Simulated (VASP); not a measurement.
# MgSe (F-43m) in VASP: a series of runs

Runs on MgSe. Level: PBE. Tasks: density of states, electric field gradients.

Program: VASP 6.6.1. These are calculated values, not measurements. Logs are shortened: lines on timing, memory, paths and dates and some standing lists are left out, and cuts for length are marked.

**1. The structure**

The structure is cubic, space group F-43m (No. 216). The conventional cell has a = 5.996 Å, b = 5.996 Å, c = 5.996 Å, α = 90.00°, β = 90.00°, γ = 90.00°. Mg (site symmetry -43m) has 4 Se at 2.60 Å as nearest neighbours. Se (site symmetry -43m) has 4 Mg at 2.60 Å as nearest neighbours.

The cell comes from a database or a generator and needn't be the stable form of this composition.

**2. Density of states, PBE**

The input, POSCAR:

```
MgSe
1.0
    0.0000000000      2.9979446438      2.9979446438
    2.9979446438      0.0000000000      2.9979446438
    2.9979446438      2.9979446438      0.0000000000
Mg Se
1 1
Direct
    0.0000000000      0.0000000000      0.0000000000
    0.2500000000      0.2500000000      0.2500000000
```

The input, INCAR.step1:

```
SYSTEM = MgSe
PREC = Accurate
ENCUT = 520
EDIFF = 1E-6
ISMEAR = -1
SIGMA = 0.03
LREAL = .FALSE.
LASPH = .TRUE.
NELM = 80
ALGO = Fast
ISIF = 2
LWAVE = .FALSE.
LCHARG = .TRUE.
GGA = PE
NBANDS = 11
```

The input, KPOINTS.step1:

```
regular mesh
0
G
  10 10 10
  0 0 0
```

The input, INCAR.step2:

```
SYSTEM = MgSe
PREC = Accurate
ENCUT = 520
EDIFF = 1E-6
ISMEAR = -5
SIGMA = 0.03
LREAL = .FALSE.
LASPH = .TRUE.
NELM = 80
ALGO = Fast
ISIF = 2
LWAVE = .FALSE.
LCHARG = .FALSE.
GGA = PE
LORBIT = 11
NEDOS = 1001
ICHARG = 11
```

The input, KPOINTS.step2:

```
regular mesh
0
G
  15 15 15
  0 0 0
```

Potentials or basis: VASP PAW PBE potentials, release 64 (Mg, Se).

On the command line:

```console
$ cat potpaw_PBE.64/Mg/POTCAR potpaw_PBE.64/Se/POTCAR > POTCAR
$ cp INCAR.step1 INCAR
$ cp KPOINTS.step1 KPOINTS
$ mpirun -np 1 vasp_std > vasp.out
$ cp INCAR.step2 INCAR
$ cp KPOINTS.step2 KPOINTS
$ mpirun -np 1 vasp_std > vasp.out
```

OUTCAR:

```text
SYSTEM = MgSe
   PREC = Accurate
   ENCUT = 520
   EDIFF = 1E-6
   ISMEAR = -5
   LREAL = .FALSE.
   LASPH = .TRUE.
   NELM = 80
   ISIF = 2
   GGA = PE
   LORBIT = 11
   ICHARG = 11

 ion  position               nearest neighbor table
   1  0.000  0.000  0.000-   2 2.60   2 2.60   2 2.60   2 2.60
   2  0.250  0.250  0.250-   1 2.60   1 2.60   1 2.60   1 2.60

  LATTYP: Found a face centered cubic cell.
 ALAT       =     5.9958892876

  Lattice vectors:

 A1 = (   0.0000000000,   2.9979446438,   2.9979446438)
 A2 = (   2.9979446438,   0.0000000000,   2.9979446438)
 A3 = (   2.9979446438,   2.9979446438,   0.0000000000)

Analysis of symmetry for initial positions (statically):
=====================================================================
 Subroutine PRICEL returns:
 Original cell was already a primitive cell.

 Routine SETGRP: Setting up the symmetry group for a
 face centered cubic supercell.

 Subroutine GETGRP returns: Found 24 space group operations
 (whereof 24 operations were pure point group operations)
 out of a pool of 48 trial point group operations.

The static configuration has the point symmetry T_d .

Analysis of symmetry for dynamics (positions and initial velocities):
=====================================================================
 Subroutine PRICEL returns:
 Original cell was already a primitive cell.

 Routine SETGRP: Setting up the symmetry group for a
 face centered cubic supercell.

 Subroutine GETGRP returns: Found 24 space group operations
 (whereof 24 operations were pure point group operations)
 out of a pool of 48 trial point group operations.

The dynamic configuration has the point symmetry T_d .

 Subroutine INISYM returns: Found 24 space group operations
 (whereof 24 operations are pure point group operations),
 and found     1 'primitive' translations

----------------------------------------------------------------------------------------

                                     Primitive cell

  volume of cell :      53.8891

  direct lattice vectors                    reciprocal lattice vectors
     0.000000000  2.997944644  2.997944644    -0.166780931  0.166780931  0.166780931
     2.997944644  0.000000000  2.997944644     0.166780931 -0.166780931  0.166780931
     2.997944644  2.997944644  0.000000000     0.166780931  0.166780931 -0.166780931

  length of vectors
     4.239733975  4.239733975  4.239733975     0.288873047  0.288873047  0.288873047

  position of ions in fractional coordinates (direct lattice)
     0.000000000  0.000000000  0.000000000
     0.250000000  0.250000000  0.250000000
[... 93 lines left out ...]
   EFERMI =   0.00;   METHOD = LEGACY
   ISMEAR =    -5;   SIGMA  =   0.03  broadening in eV -4-tet -1-fermi 0-gaus
   EFERMI_NEDOS =   21; number of points for ismear=-14 and -15
   IALGO  =     68    algorithm
   IMIX   =      4    mixing-type and parameters
     AMIX     =   0.40;   BMIX     =  1.00
     AMIX_MAG =   1.60;   BMIX_MAG =  1.00
  volume/ion in A,a.u.               =      26.94       181.83
  Fermi-wavevector in a.u.,A,eV,Ry     =   0.866838  1.638086 10.223525  0.751408
  Thomas-Fermi vector in A             =   1.985285
   LORBIT       =     11    0 simple, 1 ext, 2 COOP (PROOUT), +10 PAW based schemes
   GGA     = PE    functional components
   LHFCALC =     F    Hartree Fock is set to
   AEXX    =    0.0000 exact exchange contribution
   IVDW    =     0    specifies the selected vdW correction
   LEPSILON=     F    determine dielectric tensor
   LRPA    =     F    only Hartree local field effects (RPA)
 non-spin polarized calculation
 RMM-DIIS sequential band-by-band and
 Fermi weights with tetrahedron method with Bloechl corrections
  energy-cutoff  :      520.00
  volume of cell :       53.89
 maximum number of plane-waves:      1470

 number of electron       8.0000000 magnetization

 Free energy of the ion-electron system (eV)
  ---------------------------------------------------
  ext. energy  EPLUGINS =         0.00000000
  ---------------------------------------------------
  free energy    TOTEN  =        -7.51948455 eV

  energy without entropy =       -7.51948455  energy(sigma->0) =       -7.51948455

 E-fermi :   0.5288     XC(G=0):  -8.0900

 val. band max:        0.5270861940   @ k =   0.0000   0.0000   0.0000
 cond. band min:       3.0608874975   @ k =   0.0000   0.0000   0.0000
 fundamental gap:      2.5338013035
 Fermi energy:         0.5287965672

 k-point     1 :       0.0000    0.0000    0.0000
  band No.  band energies     occupation
      1     -10.9982      2.00000
      2       0.5271      2.00000
      3       0.5271      2.00000
      4       0.5271      2.00000
      5       3.0609      0.00000
      6       7.5779      0.00000
      7       7.5779      0.00000
      8       7.5779      0.00000
[... 243 lines left out ...]
 k-point    24 :       0.2000    0.1333    0.0000
  band No.  band energies     occupation
      1     -10.8286      2.00000
      2      -0.7335      2.00000
      3       0.2127      2.00000
      4       0.2334      2.00000
      5       4.5933      0.00000
      6       6.7327      0.00000
      7       8.1426      0.00000
      8       8.2889      0.00000

 [... further k-points ...]

------------------------ aborting loop because EDIFF is reached ----------------------------------------

  FORCE on cell =-STRESS in cart. coord.  units (eV):
  Direction    XX          YY          ZZ          XY          YZ          ZX
  --------------------------------------------------------------------------------------
  -------------------------------------------------------------------------------------
  Total       -0.0228244     -0.0228244     -0.0228244     -0.0000000     -0.0000000     -0.0000000
  in kB       -0.6785924     -0.6785924     -0.6785924     -0.0000000     -0.0000000     -0.0000000
  external PRESSURE =      -0.6785924 kB  Pullay stress =       0.0000000 kB

 VOLUME and BASIS-vectors are now :
 -----------------------------------------------------------------------------
  energy-cutoff  :      520.00
  volume of cell :       53.89
      direct lattice vectors                 reciprocal lattice vectors
     0.000000000  2.997944644  2.997944644    -0.166780931  0.166780931  0.166780931
     2.997944644  0.000000000  2.997944644     0.166780931 -0.166780931  0.166780931
     2.997944644  2.997944644  0.000000000     0.166780931  0.166780931 -0.166780931

 POSITION                                       TOTAL-FORCE (eV/Angst)
 -----------------------------------------------------------------------------------
      0.00000      0.00000      0.00000        -0.000000      0.000000      0.000000
      1.49897      1.49897      1.49897         0.000000     -0.000000     -0.000000
 -----------------------------------------------------------------------------------
    total drift:                               -0.000000     -0.000000     -0.000000

  FREE ENERGIE OF THE ION-ELECTRON SYSTEM (eV)
  ---------------------------------------------------
  free  energy   TOTEN  =        -7.5194845453 eV

  energy  without entropy=       -7.5194845453  energy(sigma->0) =       -7.51948455

 total charge

# of ion       s       p       d       tot
------------------------------------------
    1        0.166   0.132   0.030   0.328
    2        1.428   2.496   0.008   3.932
--------------------------------------------------
tot          1.594   2.628   0.038   4.260
```

OUTCAR.step1:

```text
SYSTEM = MgSe
   PREC = Accurate
   ENCUT = 520
   EDIFF = 1E-6
   ISMEAR = -1
   LREAL = .FALSE.
[... 559 lines left out ...]
      0.00000      0.00000      0.00000         0.000000      0.000000      0.000000
      1.49897      1.49897      1.49897        -0.000000     -0.000000     -0.000000
 -----------------------------------------------------------------------------------
    total drift:                               -0.000000     -0.000000     -0.000000

  FREE ENERGIE OF THE ION-ELECTRON SYSTEM (eV)
  ---------------------------------------------------
  free  energy   TOTEN  =        -7.5199356382 eV

  energy  without entropy=       -7.5199356382  energy(sigma->0) =       -7.51993564
```

OSZICAR.step1:

```text
N       E                     dE             d eps       ncg     rms          rms(c)
DAV:   1     0.259103495487E+02    0.25910E+02   -0.31877E+03  1042   0.561E+02
DAV:   2    -0.591784916921E+01   -0.31828E+02   -0.30194E+02  1263   0.930E+01
DAV:   3    -0.786364420854E+01   -0.19458E+01   -0.19433E+01  1267   0.259E+01
DAV:   4    -0.787780742133E+01   -0.14163E-01   -0.14162E-01  1214   0.264E+00
DAV:   5    -0.787793449559E+01   -0.12707E-03   -0.12707E-03  1256   0.243E-01    0.296E+00
RMM:   6    -0.754810177783E+01    0.32983E+00   -0.30303E-01  1034   0.227E+00    0.182E+00
RMM:   7    -0.751548126341E+01    0.32621E-01   -0.18799E-01  1063   0.191E+00    0.956E-01
RMM:   8    -0.752062190560E+01   -0.51406E-02   -0.10560E-02  1078   0.665E-01    0.290E-01
RMM:   9    -0.751977674426E+01    0.84516E-03   -0.17399E-03  1204   0.236E-01    0.129E-01
RMM:  10    -0.751995173771E+01   -0.17499E-03   -0.62382E-04  1166   0.138E-01    0.114E-01
RMM:  11    -0.751993591489E+01    0.15823E-04   -0.53941E-05  1258   0.530E-02    0.249E-02
RMM:  12    -0.751993516972E+01    0.74517E-06   -0.11479E-05  1232   0.238E-02    0.608E-03
RMM:  13    -0.751993563822E+01   -0.46850E-06   -0.21462E-06  1130   0.102E-02
   1 F= -.75199356E+01 E0= -.75199356E+01  d E =-.463354E-10
```

Wall time 18 s (1 thread of Intel Xeon 6975P-C (Granite Rapids), shared host); peak memory 0.21 GiB.

What came out:

```
Valence electrons inside the program's atomic spheres : Mg 0.33; Se 3.93
```

Levels at points of the mesh, in eV from the valence-band top:
```tsv
k point	band 1	band 2	band 3	band 4	band 5	band 6	band 7	band 8
(0.00, 0.00, 0.00)	-11.53	0.00	0.00	0.00	2.53	7.05	7.05	7.05
```

States per cell in windows of 0.5 eV (zero at the valence-band top; states under -8 eV left out):
| from (eV) | total | Se2_p | Mg1_s | Mg1_p | Se2_d | Se2_s | Mg1_d |
| --- | --- | --- | --- | --- | --- | --- | --- |
| -8.0 | 0.00 | 0.00 | 0.00 | 0.00 | 0.00 | 0.00 | 0.00 |
| -7.5 | 0.00 | 0.00 | 0.00 | 0.00 | 0.00 | 0.00 | 0.00 |
| -7.0 | 0.00 | 0.00 | 0.00 | 0.00 | 0.00 | 0.00 | 0.00 |
| -6.5 | 0.00 | 0.00 | 0.00 | 0.00 | 0.00 | 0.00 | 0.00 |
| -6.0 | 0.00 | 0.00 | 0.00 | 0.00 | 0.00 | 0.00 | 0.00 |
| -5.5 | 0.00 | 0.00 | 0.00 | 0.00 | 0.00 | 0.00 | 0.00 |
| -5.0 | 0.00 | 0.00 | 0.00 | 0.00 | 0.00 | 0.00 | 0.00 |
| -4.5 | 0.00 | 0.00 | 0.00 | 0.00 | 0.00 | 0.00 | 0.00 |
| -4.0 | 0.00 | 0.00 | 0.00 | 0.00 | 0.00 | 0.00 | 0.00 |
| -3.5 | 0.02 | 0.01 | 0.00 | 0.00 | 0.00 | 0.00 | 0.00 |
| -3.0 | 1.38 | 0.44 | 0.10 | 0.01 | 0.00 | 0.01 | 0.00 |
| -2.5 | 0.36 | 0.12 | 0.02 | 0.00 | 0.00 | 0.01 | 0.00 |
| -2.0 | 0.66 | 0.25 | 0.01 | 0.02 | 0.00 | 0.00 | 0.00 |
| -1.5 | 1.04 | 0.44 | 0.01 | 0.03 | 0.00 | 0.00 | 0.00 |
| -1.0 | 1.55 | 0.73 | 0.01 | 0.04 | 0.00 | 0.00 | 0.01 |
| -0.5 | 1.02 | 0.52 | 0.00 | 0.02 | 0.00 | 0.00 | 0.01 |
| 0.0 | 0.00 | 0.00 | 0.00 | 0.00 | 0.00 | 0.00 | 0.00 |
| 0.5 | 0.00 | 0.00 | 0.00 | 0.00 | 0.00 | 0.00 | 0.00 |
| 1.0 | 0.00 | 0.00 | 0.00 | 0.00 | 0.00 | 0.00 | 0.00 |
| 1.5 | 0.00 | 0.00 | 0.00 | 0.00 | 0.00 | 0.00 | 0.00 |
| 2.0 | 0.00 | 0.00 | 0.00 | 0.00 | 0.00 | 0.00 | 0.00 |
| 2.5 | 0.01 | 0.00 | 0.00 | 0.00 | 0.00 | 0.00 | 0.00 |
| 3.0 | 0.03 | 0.00 | 0.00 | 0.00 | 0.00 | 0.00 | 0.00 |
| 3.5 | 0.15 | 0.01 | 0.01 | 0.01 | 0.00 | 0.01 | 0.00 |
| 4.0 | 0.45 | 0.03 | 0.03 | 0.02 | 0.01 | 0.03 | 0.00 |
| 4.5 | 0.82 | 0.06 | 0.05 | 0.03 | 0.03 | 0.05 | 0.01 |
| 5.0 | 0.68 | 0.05 | 0.05 | 0.02 | 0.03 | 0.02 | 0.01 |
| 5.5 | 0.32 | 0.03 | 0.04 | 0.01 | 0.02 | 0.00 | 0.00 |
| 6.0 | 1.10 | 0.12 | 0.08 | 0.04 | 0.06 | 0.02 | 0.02 |
| 6.5 | 0.47 | 0.04 | 0.03 | 0.03 | 0.03 | 0.00 | 0.01 |
| 7.0 | 1.25 | 0.08 | 0.02 | 0.10 | 0.10 | 0.01 | 0.02 |
| 7.5 | 0.96 | 0.10 | 0.03 | 0.07 | 0.07 | 0.01 | 0.02 |

**3. Electric field gradients, PBE**

The input, INCAR:

```
PREC = Accurate ; ENCUT = 520
EDIFF = 1E-8 ; ISMEAR = -1
SIGMA = 0.03 ; LREAL = F
LASPH = T ; NELM = 60
ALGO = Fast ; ISIF = 2
LWAVE = F ; LCHARG = F
GGA = PE ; LEFG = T
NBANDS = 11
```

The input, KPOINTS:

```
Automatic mesh
0
Gamma
  10 10 10
```

POSCAR is that of step 2.

Potentials or basis: VASP PAW PBE potentials, release 64 (Mg, Se).

On the command line:

```console
$ cat potpaw_PBE.64/Mg/POTCAR potpaw_PBE.64/Se/POTCAR > POTCAR
$ mpirun -np 1 vasp_std > vasp.out
```

OUTCAR:

```text
PREC = Accurate
   ENCUT = 520
   EDIFF = 1E-8
   ISMEAR = -1
   LREAL = F
   LASPH = T
   NELM = 60
   ISIF = 2
   GGA = PE

 ion  position               nearest neighbor table
   1  0.000  0.000  0.000-   2 2.60   2 2.60   2 2.60   2 2.60
   2  0.250  0.250  0.250-   1 2.60   1 2.60   1 2.60   1 2.60

  LATTYP: Found a face centered cubic cell.
 ALAT       =     5.9958892876

  Lattice vectors:

 A1 = (   0.0000000000,   2.9979446438,   2.9979446438)
 A2 = (   2.9979446438,   0.0000000000,   2.9979446438)
 A3 = (   2.9979446438,   2.9979446438,   0.0000000000)

Analysis of symmetry for initial positions (statically):
=====================================================================
 Subroutine PRICEL returns:
 Original cell was already a primitive cell.

 Routine SETGRP: Setting up the symmetry group for a
 face centered cubic supercell.

 Subroutine GETGRP returns: Found 24 space group operations
 (whereof 24 operations were pure point group operations)
 out of a pool of 48 trial point group operations.

The static configuration has the point symmetry T_d .

Analysis of symmetry for dynamics (positions and initial velocities):
=====================================================================
 Subroutine PRICEL returns:
 Original cell was already a primitive cell.

 Routine SETGRP: Setting up the symmetry group for a
 face centered cubic supercell.

 Subroutine GETGRP returns: Found 24 space group operations
 (whereof 24 operations were pure point group operations)
[... 481 lines left out ...]
  band No.  band energies     occupation
      1     -10.4521      2.00000
      2      -1.9731      2.00000
      3      -0.4789      2.00000
      4      -0.3294      2.00000
      5       4.7327      0.00000
      6       5.9118      0.00000
      7       8.7421      0.00000
      8       9.9011      0.00000
      9      10.7057      0.00000
     10      12.9738      0.00000
     11      14.3743      0.00000

 [... further k-points ...]

------------------------ aborting loop because EDIFF is reached ----------------------------------------

  FORCE on cell =-STRESS in cart. coord.  units (eV):
  Direction    XX          YY          ZZ          XY          YZ          ZX
  --------------------------------------------------------------------------------------
  -------------------------------------------------------------------------------------
  Total       -0.0236844     -0.0236844     -0.0236844      0.0000000      0.0000000      0.0000000
  in kB       -0.7041624     -0.7041624     -0.7041624      0.0000000      0.0000000      0.0000000
  external PRESSURE =      -0.7041624 kB  Pullay stress =       0.0000000 kB

 VOLUME and BASIS-vectors are now :
 -----------------------------------------------------------------------------
  energy-cutoff  :      520.00
  volume of cell :       53.89
      direct lattice vectors                 reciprocal lattice vectors
     0.000000000  2.997944644  2.997944644    -0.166780931  0.166780931  0.166780931
     2.997944644  0.000000000  2.997944644     0.166780931 -0.166780931  0.166780931
     2.997944644  2.997944644  0.000000000     0.166780931  0.166780931 -0.166780931

 POSITION                                       TOTAL-FORCE (eV/Angst)
 -----------------------------------------------------------------------------------
      0.00000      0.00000      0.00000         0.000000     -0.000000     -0.000000
      1.49897      1.49897      1.49897         0.000000      0.000000      0.000000
 -----------------------------------------------------------------------------------
    total drift:                               -0.000000     -0.000000     -0.000000

  FREE ENERGIE OF THE ION-ELECTRON SYSTEM (eV)
  ---------------------------------------------------
  free  energy   TOTEN  =        -7.5199355759 eV

  energy  without entropy=       -7.5199355759  energy(sigma->0) =       -7.51993558

 Electric field gradients (V/A^2)
---------------------------------------------------------------------
 ion       V_xx      V_yy      V_zz      V_xy      V_xz      V_yz
---------------------------------------------------------------------
   1      -0.000     0.000     0.000     0.000     0.000     0.000
   2      -0.000    -0.000     0.000    -0.000    -0.000    -0.000
---------------------------------------------------------------------

 Electric field gradients after diagonalization (V/A^2)
 (convention: |V_zz| > |V_xx| > |V_yy|)
----------------------------------------------------------------------
 ion       V_xx      V_yy      V_zz     asymmetry (V_yy - V_xx)/ V_zz
----------------------------------------------------------------------
   1      -0.000    -0.000     0.000       0.000
   2       0.000     0.000    -0.000       0.000
----------------------------------------------------------------------

           NMR quadrupolar parameters

 Cq : quadrupolar parameter    Cq=e*Q*V_zz/h
 eta: asymmetry parameters     (V_yy - V_xx)/ V_zz
 Q  : nuclear electric quadrupole moment in mb (millibarn)
----------------------------------------------------------------------
 ion       Cq(MHz)       eta       Q (mb)
----------------------------------------------------------------------
   1       0.000       0.000       1.000
   2      -0.000       0.000       1.000
----------------------------------------------------------------------
```

It took 12 s on 1 thread of Intel Xeon 6975P-C (Granite Rapids), shared host; peak memory 0.18 GiB.

Results:

| Quantity | Value |
| --- | --- |
| Free energy | -7.5199 eV |
| Pressure | -0.1 GPa |
| Band gap on the k mesh | 2.53 eV, direct |

Electric field gradients, principal values (V/Å²):
| atom | Vxx | Vyy | Vzz |
| --- | --- | --- | --- |
| 1 Mg | 0.000 | 0.000 | 0.000 |
| 2 Se | 0.000 | 0.000 | 0.000 |

PBE gaps usually lie below the measured ones, often by a third to a half.
